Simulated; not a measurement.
# Zn2TeS: a single-point run

Aim: a sound single-point run of Zn2TeS. The structure is shown as the input types it. The cell is built on a prototype (ordering on wurtzite) and needn't be the phase found in nature.

Program: an electronic-structure code. Level of theory: density functional or hybrid calculation with the settings of its input, plane waves (as first typed). These are calculated values, not measurements.

5 further runs of the same task are left out: 1 for a known fault of the program, 4 that didn't finish.

## (1) The starting structure

Symmetry: P3m1, No. 156, trigonal system. The conventional cell has a = 4.070 Å, b = 4.070 Å, c = 6.685 Å, α = 90.00°, β = 90.00°, γ = 120.00°. S (site symmetry 3m) has 4 Zn at 2.33 to 2.44 Å as nearest neighbours. Around Te (site symmetry 3m) lie 4 Zn at 2.58 to 2.64 Å. Zn (site symmetry 3m) has 1 S at 2.33 Å and 3 Te at 2.58 Å as nearest neighbours. Zn (site symmetry 3m) has 3 S at 2.44 Å and 1 Te at 2.64 Å as nearest neighbours.

Structure file:

```cif
data_structure
_symmetry_space_group_name_H-M 'P3m1'
_symmetry_Int_Tables_number 156
_cell_length_a 4.0696
_cell_length_b 4.0696
_cell_length_c 6.6852
_cell_angle_alpha 90.000
_cell_angle_beta 90.000
_cell_angle_gamma 120.000
_cell_volume 95.89
loop_
_atom_site_label
_atom_site_type_symbol
_atom_site_symmetry_multiplicity
_atom_site_Wyckoff_symbol
_atom_site_fract_x
_atom_site_fract_y
_atom_site_fract_z
_atom_site_occupancy
S1 S 1 a 0.00000 0.00000 0.00130 1
Te1 Te 1 c 0.66667 0.33333 0.49556 1
Zn1 Zn 1 a 0.00000 0.00000 0.65319 1
Zn2 Zn 1 c 0.66667 0.33333 0.09996 1
```

## (2) The calculation

input.yaml reads:

```yaml
crystal:
  lattice:
    - [4.0696257641, 0.0, 0.0]
    - [-2.034812882, 3.5243992956, 0.0]
    - [0.0, 0.0, 6.6852206726]
  atoms:
    - { symbol: S, position: [0.6666666667, 0.3333333333, 0.0012969091] }
    - { symbol: Te, position: [0.3333333333, 0.6666666667, 0.4955578789] }
    - { symbol: Zn, position: [0.6666666667, 0.3333333333, 0.6531871381] }
    - { symbol: Zn, position: [0.3333333333, 0.6666666667, 0.0999580739] }
kpoints:
  mp_grid: { grid: [6, 6, 2] }
hamiltonian:
  xc: hse06
scf:
  occupations: { method: fixed }
  n_extra_bands: 5
  max_iter: 78
output:
  forces: true
  stress: true
  eigenvalues: true
basis:
  ecutwfc: 160
```

On the command line:

```
$ dft run input.yaml --threads 4 --pin off --max-ram 3686MiB --backend cpu --events-out ev --progress --plain --runs-dir out
```

Log (excerpt; [...] marks lines left out):

```text
Warning: basis.ecutwfc = 160 eV is below the records' recommended 420 eV, and the density's cutoff is lower with it unless basis.ecutrho_ratio is high enough to keep the records' density cutoff: compare with a run at a higher cutoff
Warning: output.stress: scf.convergence.dr2_threshold = 1e-7 eV (the SCF's general default) is looser than the 4e-10 eV advised for a printed stress (1e-10 eV for each atom of the cell: 4). What an SCF threshold leaves in a stress goes as its square root, and in the free energy as the [...]
Warning: output.stress: scf.exx.energy_threshold = 1e-6 eV is looser than the 4e-8 eV advised for a stress under a hybrid functional (1e-8 eV for each atom of the cell: 4). Every SCF of the exchange loop can meet its threshold on dr2 while the loop round them stops early: no threshold on [...]
Warning: RAYON_NUM_THREADS=4 ignored (pool sized by the plan → 4); use --threads N
scf.n_extra_bands = 5 over 23 filled bands (N_el = 46.0): the run solves 28 bands
[...]
Pseudopotentials: kind: paw
Pseudopotential: S, paw, valence charge 6, recommended cutoff 420 eV (normal), S.paw
Pseudopotential: Te, paw, valence charge 16, recommended cutoff 420 eV (normal), Te.paw
Pseudopotential: Zn, paw, valence charge 12, recommended cutoff 420 eV (normal), Zn.paw
Functional definition: HSE06
[...]
davidson cushion auto → on  (no smearing: the cushion is to keep the highest requested band from converging to the state above it; pin scf.eigensolver.cushion to override)
Crystal: 4 atoms, lattice volume = 95.886 Å³
Basis set: ecut = 160 eV, 427 PW (Γ), exchange–correlation on 36×36×60 points (8 copies of the dense FFT grid, shifted against one another)
Bands: 28, of which v1, the nominal top of the filled ones, is band 23 counted from 1 (22 counted from 0)
Symmetry: 6 space group operations
Space group: P3m1 (ITA 156), of the structure as read, at distance tolerance 4.6e-5 Å
k-points: 14 of 72 (time reversal used)
[...]
SCF iter   1: F=—  HF=-14459.537350 eV  |F-HF|=—  |Δ(HF+E_count)|=         —  Δρ=1.81e-1  dr2=1.55e1  ethr=1.77e-3  ⟨swp⟩=7.9  Hψ=1799  notcnv=0
[...]
SCF 1 stopped early in 8 iterations: F = -14441.295578 eV  dr2 = 2.86e-6
[...]
Frozen-core exchange: fock
[...]
SCF 2 stopped early in 7 iterations: F = -14445.268502 eV  dr2 = 1.57e-6
[...]
hybrid outer 1: dexx = +1.418e-2 eV, tail = 8.50e-5 eV
[...]
Frozen-core exchange: fock
[...]
SCF iter   5: F=-14445.269189 eV  HF=-14445.269189 eV  |F-HF|=7.28e-12  |Δ(HF+E_count)|=   1.41e-9  Δρ=2.69e-7  dr2=1.80e-10  ethr=8.45e-12  ⟨swp⟩=3.0  Hψ=1027  notcnv=0
[...]
hybrid outer 2: dexx = +1.967e-6 eV, tail = 4.70e-8 eV, Δε = 5.30e-3 eV (about 1.60e-4 eV left of the loop's levels), ΔF = 3.06e-3 eV/Å (tail 8.88e-4)
hybrid SCF converged: 2 outer / 12 inner (+8 warm-up), last move |dexx| = 1.97e-6 eV, tail = 4.70e-8 eV
Stability not checked: this state was not tested for a lower state beside it, because the functional holds exact exchange (a hybrid, or Hartree-Fock), whose exchange loop this test does not read (fock_operator; see scf.lower_state_search)
Free energy (F): -14445.269190 eV
Frozen-core exchange: fock
[...]
E sigma→0 (E₀):  -14445.269190 eV
Fermi energy:    6.292593 eV
[...]
--- Forces (eV/Å), atoms counted from 1 ---
  atom   1  S      0.00000000     0.00000000     0.04028090
  atom   2  Te    -0.00000000     0.00000000    -0.65767328
  atom   3  Zn     0.00000000     0.00000000     0.79689464
  atom   4  Zn     0.00000000    -0.00000000    -0.17943696
[...]
--- Stress (GPa, compression-positive) ---
        2.672789      -0.000000      -0.000000
        0.000000       2.672789       0.000000
       -0.000000       0.000000       1.217145
  P = ⅓ Tr σ = 2.1876 GPa (21.876 kbar)
--- Band table (eV; the first three rows and the last of 14) ---
  k-point 0: bands = ["-34.9739", "-34.6384", "-34.6384", "-34.5824", "-34.5824", "-9.3133", "-8.7913", "-8.7913", "-8.5681", "-8.5681", "-8.4127", "-8.1145", "-8.1145", "-8.0008", "-8.0008", "-7.9878", "-6.5133", "0.1285", "4.0785", "4.0785", "5.3300", "6.2926", "6.2926", "7.5912", [...]
[...]
```

It took 10 s on 4 threads of Arm Neoverse V1, shared host; peak memory 0.73 GiB.

## (3) Can this be trusted?

The program finished normally, with warnings (cutoff below recommended, stress exchange threshold loose, stress scf threshold loose). Its log warns: «basis.ecutwfc = 160 eV is below the records' recommended 420 eV ...»

Look at the input: basis.ecutwfc is 160. The cutoff lies far under what these potentials need. The potentials' recommended cutoff is 420 eV.

The test: delete basis.ecutwfc (the default then holds).

## (4) A check with that setting changed

Other changes include scf.max_iter, output requests.

Changes to input.yaml since step 2:

```diff
@@ -17,3 +17,2 @@
   n_extra_bands: 5
-  max_iter: 78
 output:
@@ -22,3 +21,5 @@
   eigenvalues: true
-basis:
-  ecutwfc: 160
+  write_density: true
+  write_potential: true
+  elf: true
+  volumetric_format: npy
```

On the command line:

```
$ dft run input.yaml --threads 4 --pin off --max-ram 3686MiB --backend cpu --events-out ev --progress --plain --runs-dir out
```

From the output:

```text
[...]
Basis set: ecut = 420 eV, 1859 PW (Γ), exchange–correlation on 60×60×90 points (8 copies of the dense FFT grid, shifted against one another)
[...]
k-points: 14 of 72 (time reversal used)
[...]
SCF iter   1: F=—  HF=-14522.318389 eV  |F-HF|=—  |Δ(HF+E_count)|=         —  Δρ=1.96e-3  dr2=5.06e-3  ethr=1.77e-3  ⟨swp⟩=10.4  Hψ=2005  notcnv=0
preconditioner: auto → none  [insulator: Δε(μ)=0.361 eV  Ē_g=10.413 eV  n_scr=22 (ndim 8)  ℏωp=22.8 eV  f_vac=0.069]
SCF iter   2: F=—  HF=-14522.318655 eV  |F-HF|=—  |Δ(HF+E_count)|=   2.65e-4  Δρ=1.46e-3  dr2=1.91e-3  ethr=1.10e-5  ⟨swp⟩=4.7  Hψ=1496  notcnv=0  defer=2
[...]
SCF iter   5: F=—  HF=-14527.575290 eV  |F-HF|=—  |Δ(HF+E_count)|=   1.40e-8  Δρ=1.99e-6  dr2=4.73e-9  ethr=6.65e-11  ⟨swp⟩=4.0  Hψ=1214  notcnv=0
SCF iter   6: F=-14527.575290 eV  HF=-14527.575290 eV  |F-HF|=5.09e-11  |Δ(HF+E_count)|=   2.23e-9  Δρ=2.75e-7  dr2=1.78e-10  ethr=9.43e-12  ⟨swp⟩=3.1  Hψ=1114  notcnv=0
[...]
Free energy (F): -14527.575289 eV
[...]
E sigma→0 (E₀):  -14527.575289 eV
Fermi energy:    6.673495 eV
[...]
  P = ⅓ Tr σ = 0.9532 GPa (9.532 kbar)
[...]
```

Wall time 35 s (4 threads of Arm Neoverse V1, shared host); peak memory 1.8 GiB.

Density in a lattice plane of the grid's cell (edges 4.07 and 6.69 Å, at 0.333 of the third edge), which holds S and Zn.

Ten even steps from ' ' (0.02 e/Å³) to '@' (36.86 e/Å³):
```
                            
                            
                            
                            
                            
                ..----      
                ::@@##..    
                ..--::      
                            
                            
                            
                            
                            
                            
                            
                            
                            
                            
                            
                            
```
Columns run along the first of these edges and rows up along the second, over one cell in 14 and 20 even steps from the bottom left corner. Atoms in the plane (fractional): S at (0.67, 0.00), Zn at (0.67, 0.65).

ELF in the same plane.

Ten even steps from '0' (0.00) to '9' (0.88):
```
52013699744898
41002579999987
20000257899874
10000122333322
11111111111111
23333211000021
45665321000012
67777521000023
77777632111124
77667752111236
77667652111235
67776531000124
46665310000012
23443100000001
11221000111100
11111123565531
21111368898874
31112589988997
52112699734898
62113799400699
```
Columns run along the first of these edges and rows up along the second, over one cell in 14 and 20 even steps from the bottom left corner. Atoms in the plane (fractional): S at (0.67, 0.00), Zn at (0.67, 0.65).

Both are smooth fields of the valence electrons: close to the nuclei they are not physical.

Outside the cores ELF peaks at 0.90 in the shell around S, 0.8 Å from S; 0.90 on the S–Zn line, 0.9 Å from S; 0.72 beside Te, off the lines to its neighbours, 1.3 Å from Te.

| run | ending | energy change | pressure (GPa) | gap (eV) | force (eV/Å) | cycles | time |
| --- | --- | --- | --- | --- | --- | --- | --- |
| first try | converged | +20.58 eV/atom | 2.2 | 1.30 | 0.80 | 20 | 10 s |
| second try | converged | 0 | 1.0 | 1.23 | 0.05 | 18 | 35 s |

## (5) Outcome

```
                           quantity                     value
                          first try  converged, 20 SCF cycles
                 fault in the input        cutoff far too low
                         second try  converged, 18 SCF cycles
energy (zero set by the potentials)            -14527.5753 eV
                           pressure                  0.95 GPa
                    gap on the mesh                   1.23 eV
                      largest force                0.054 eV/Å
```

Both runs converge, but the first lies +20.58 eV/atom from the second; on mending, the pressure goes from 2.2 to 1.0 GPa, the gap on the mesh goes from 1.30 to 1.23 eV, the largest force goes from 0.80 to 0.05 eV/Å. The second, on usual settings, is the one to trust of the two, though its own convergence isn't tested here. The largest force in the second run is 0.054 eV/Å, so the atoms are not at their relaxed places. The gap of the reference lacks spin-orbit coupling, though the cell holds Te.
